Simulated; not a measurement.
Method: PBE, scalar-relativistic; collinear spin; PAW, 420 eV, 12×12×12 k-mesh, Gaussian smearing of 0.05 eV; PAW files: the program's generated set soft_2.

A crystal of composition NiX, relaxed at this level of theory, gives this pattern between 10° and 80°.

Cu Kα1 powder pattern (kinematic, no thermal factors).
```tsv
2θ (°)	relative intensity
26.08	100
30.21	22
43.24	63
51.20	49
53.66	6
62.82	10
69.21	20
71.27	9
79.32	22
```

Question: Which lattice and cell does the pattern come from?

Answer: Cubic, space group F-43m (No. 216), a = 5.913 Å, b = 5.913 Å, c = 5.913 Å, α = 90.00°, β = 90.00°, γ = 90.00°. The line positions fix the lattice at most, not the space group, and lines under 1 % of the strongest aren't listed; this is the group of the computed cell.

The calculation on NiX, where X is one element, gave:

```
Band gap                                              : zero (metallic)
Density of states at the Fermi level                  : 0.93 states/(eV·atom)
Magnetic state                                        : non-magnetic
Site spin moments                                     : none
Bader charges                                         : Ni -0.20; X 0.20 e
Formation energy from the elements (0 K, uncorrected) : 0.42 eV/atom (unstable against the elements)
Bulk modulus (Birch–Murnaghan)                        : 60 GPa
Pressure derivative B0′                               : 4.8
```

Sites: Ni on 4a, X on 4d.

Question: Which element is X?
A. Tl
B. At
C. Pb
D. Bi

Answer: D. X is Bi, so the compound is NiBi.

The structure was built from a prototype; whether the compound forms in it isn't claimed.

Spin–orbit coupling, which matters for such heavy elements, is left out.

Timing: 8 of the runs behind this (inputs of 2 atoms) took 12 to 49 s of wall time each (median 13 s), on 2 threads of Arm Neoverse V2. Launch command: `dft run input.yaml --threads 2 --pin off --max-ram 2662MiB --backend cpu --events-out ev --progress --plain --runs-dir out`. The hosts were shared, so the times are rough. The program was a development build.
